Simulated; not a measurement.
**Pressure against volume in Hf2ZrGe2**

The cell was found from a proposed guess, not taken from experiment.

These are results of DFT PBE, scalar-relativistic, plane waves, PAW, not measurements. Settings of the last relaxation (10-atom cell): 420 eV, 4×4×8 k points, Gaussian smearing of 0.10 eV, no spin polarisation.

Space group Cmmm (No. 65). a = 10.163 Å, b = 10.173 Å, c = 3.717 Å, α = 90.00°, β = 90.00°, γ = 90.00°
```json
{"atom": "Zr", "site": "4j", "symmetry": "m2m", "x": "0.5000", "y": "0.1701", "z": "0.5000"}
{"atom": "Hf", "site": "4e", "symmetry": "..2/m", "x": "0.2500", "y": "0.2500", "z": "0.0000"}
{"atom": "Hf", "site": "4h", "symmetry": "2mm", "x": "0.8301", "y": "0.0000", "z": "0.5000"}
{"atom": "Ge", "site": "4i", "symmetry": "m2m", "x": "0.5000", "y": "0.6301", "z": "0.0000"}
{"atom": "Ge", "site": "4g", "symmetry": "2mm", "x": "0.6318", "y": "0.0000", "z": "0.0000"}
```

The cell was set to several volumes, with shape and atoms relaxed at each where symmetry leaves them free. Pressure is positive in compression, and energies count from the lowest row. No row has a gap on its mesh.

```csv
row,V (Å³/atom),P (GPa),ΔE (meV/atom)
1,16.907,21.42,137.9
2,17.484,14.75,73.3
3,18.060,?,?
4,18.637,4.18,7.3
5,19.213,-0.01,0.0
6,19.789,-3.60,6.7
7,20.366,-6.67,25.4
8,21.134,-10.10,65.8
```

Question: Find B = −V·ΔP/ΔV from rows 4 and 6 and from rows 1 and 2, and from the two its slope B′ and its value B0 at zero pressure.

Answer: Rows 4 and 6 give −(18.637 + 19.789)/2 × (-3.60 − (4.18))/(19.789 − 18.637) = 129.8 GPa at a mean pressure of 0.29 GPa. Rows 1 and 2 give −(16.907 + 17.484)/2 × (14.75 − (21.42))/(17.484 − 16.907) = 198.8 GPa at a mean pressure of 18.09 GPa. So B′ = (198.8 − 129.8)/(18.09 − (0.29)) = 3.88 and B0 = 129.8 − 3.88 × (0.29) = 128.7 GPa. A third-order Birch–Murnaghan fit to all the energies gives B0 = 128.8 GPa and B′ = 4.1.

Question: Estimate the pressure and energy of row 3.

Answer: From row 5, V0 = 19.213 × (1 + (-0.01)/128.7) = 19.212 Å³/atom. Murnaghan's form P = (B0/B′)·[(V0/V)^B′ − 1] gives (128.7/3.88) × [(19.212/18.060)^3.88 − 1] = 8.99 GPa; the computed pressure is 9.06 GPa, so the estimate is off by -0.07 GPa. The work of compression from row 4, with the mean of the two pressures, gives ΔE = 7.3 + (8.99 + 4.18)/2 × (18.637 − 18.060)/160.2 × 1000 = 31.0 meV/atom (1 eV/Å³ = 160.2 GPa); the computed value is 30.8 meV/atom.

These runs have no spin–orbit coupling, which can matter for Hf. All volumes keep the k mesh of the relaxed cell. A later test with randomly moved atoms came back to the same energy, though modes that don't fit the test's cell weren't probed.

Wall time of the runs with 10 atoms in the input, where recorded: PBE cell relaxation (2 runs), 34 s to 1.9 min each; PBE fixed-volume relaxation (7 runs), 74 to 93 s each. They ran on one thread of AMD EPYC 9R45 (Zen 5). Launch command: `dft run input.yaml --threads 1 --pin off --max-ram 2560MiB --backend cpu --events-out ev --progress --plain --runs-dir out`. This isn't a like-for-like benchmark. The hosts were shared, so the times are rough. The program was a development build.
